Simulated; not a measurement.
# HgH$_{3}$ (Pm-3m) at 3 levels of theory

One geometry, relaxed with PBE; plane waves with PAW potentials, scalar-relativistic unless the row names spin-orbit coupling. No spin polarisation but for the spin–orbit row. Gaps are the least over mesh and band path; pressure is positive in compression.

```xyz
8
Lattice="7.1669 0.0000 0.0000 0.0000 7.1669 0.0000 0.0000 0.0000 7.1669" Properties=species:S:1:pos:R:3 pbc="T T T"
Hg    3.5834    3.5834    3.5834
Hg    0.0000    0.0000    0.0000
H     0.3762    3.5834    3.5834
H     6.7907    3.5834    3.5834
H     3.5834    0.3762    3.5834
H     3.5834    6.7907    3.5834
H     3.5834    3.5834    0.3762
H     3.5834    3.5834    6.7907
```

```
                       level  cutoff (eV)  k mesh  gap (eV)  pressure (GPa)
                         PBE          420   4×4×4      4.85             0.0
                      r2SCAN          500   4×4×4      5.35            -0.1
PBE with spin-orbit coupling          420   4×4×4      4.42             0.0
```

Spin-orbit coupling matters for the bands of heavy elements and enters only rows that name it. The cell holds layers, chains or molecules and no dispersion correction was added, so their binding is poorly described.

It was reached by relaxing an invented guess, and it needn't be the stable form of this composition.

Wall-clock times with 8 atoms in the input, where recorded: PBE cell relaxation, 7.3 s; PBE single point, 81 s; r2SCAN single point, 1.8 min; PBE single point with spin-orbit coupling, 2.1 min. They ran on one thread of Intel Xeon Platinum 8488C (Sapphire Rapids). Each time covers all that its run computed. The hosts were shared, so the times are rough. The program was a development build.
